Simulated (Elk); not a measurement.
**Turning relativity up and down in Cu (fcc type)**

```
CELL_PARAMETERS angstrom
0.00000 1.81459 1.81459
1.81459 0.00000 1.81459
1.81459 1.81459 0.00000
ATOMIC_POSITIONS crystal
Cu 0.00000 0.00000 0.00000
```

The cell is held at a set volume and isn't relaxed, so it needn't be at zero pressure.

All numbers are PBE results (with spin–orbit coupling) from Elk 11.2.3 (with local patches), with a Γ-centred 18×18×18 k mesh, Fermi–Dirac smearing of 0.082 eV, R·Kmax = 7.5, lmax = 8, sphere radii Cu 2.24 bohr, no spin polarisation. Methods: all-electron APW+lo with Dirac cores.

Elk's basis wasn't converged run by run.

The speed of light is multiplied by the factor in the first column at a fixed cell: 100 is the non-relativistic limit, and factors under 1 make relativity stronger than in nature. Core levels are depths below the Fermi level (valence top where gapped); d and s states are counted within 12 eV under the Fermi level. The bcc partner has the same volume and radius and a 19×19×19 mesh; energies are extrapolated to zero smearing.

```csv
c/c0,"N(EF), interpolated DOS (states/eV/atom)",Cu 3s (eV),Cu 2p splitting (eV),centre of filled d (eV),filled s in the sphere (e),E(fcc) − E(bcc) (meV/atom),"sphere electrons − Z, Cu"
0.9,0.32,113.5,25.46,-2.69,?,-34.1,-1.092
1,0.32,112.5,20.49,-2.72,0.42,-33.9,-1.090
100,?,108.7,0.00,-2.83,0.41,?,-1.079
```

Q: Give the missing entry: row "100", column "E(fcc) − E(bcc) (meV/atom)".

A: -32.8.

Q: Give the missing entry: row "0.9", column "filled s in the sphere (e)".

A: 0.43.

Q: Fill in "N(EF), interpolated DOS (states/eV/atom)" for the row "100".

A: 0.30.

Q: One more run gave N(EF), interpolated DOS (states/eV/atom) = 0.31, Cu 3s (eV) = 110.9, Cu 2p splitting (eV) = 12.00, centre of filled d (eV) = -2.76, filled s in the sphere (e) = 0.41, E(fcc) − E(bcc) (meV/atom) = -33.4, sphere electrons − Z, Cu = -1.086. By which factor was the speed of light scaled?

A: 1.3. The s level of the table deepens steadily as c falls, which places it among the rows.

Q: How does the Cu 2p splitting scale with c?

A: From c/c0 = 0.9 to 1 it falls from 25.46 to 20.49 eV, a power of c^-2.06. First-order theory gives c^−2, which holds well here.

Run times: 8 timed runs behind this needed 75 to 92 s of wall time each (median 81 s), on one thread of Arm Neoverse V2. Launch command: `OMP_NUM_THREADS=1 elk`. The hosts were shared with other jobs.
